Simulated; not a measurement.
Cu Kα1 powder pattern (kinematic, no thermal factors).
```tsv
2θ (°)	relative intensity
46.75	10
47.34	37
49.68	10
50.73	51
51.39	100
55.74	84
58.35	7
64.35	12
67.70	3
75.11	3
79.15	10
86.37	37
87.98	2
```

The pattern is computed from a structure relaxed with the program, DFT PBE, scalar-relativistic, plane waves, PAW. No spin polarisation. Its elements are Be.

Task: Give the structure.

Result: Be.
Space group R-3m:H (No. 166). a = 2.251 Å, b = 2.251 Å, c = 21.577 Å, α = 90.00°, β = 90.00°, γ = 120.00°
| atom | site | symmetry | x | y | z |
| --- | --- | --- | --- | --- | --- |
| Be | 6c | 3m | 0.3333 | 0.6667 | 0.8758 |
| Be | 6c | 3m | 0.6667 | 0.3333 | 0.7076 |

A pattern alone doesn't exclude other cells with like lines; this is the one computed.

Another cell of Be relaxed alike, in P6_3/mmc, lies 36 meV/atom lower, so this cell isn't the stable form at this level.

The cell was found from a structure generator's guess, not taken from experiment.

Time and hardware: 3 of the runs behind this (inputs of 2 to 4 atoms) needed 47 s to 5.6 min of wall time each, on one thread of Intel Xeon at 2.5 GHz (Skylake/Cascade Lake). The hosts were shared, so the times are rough. The program was a development build.
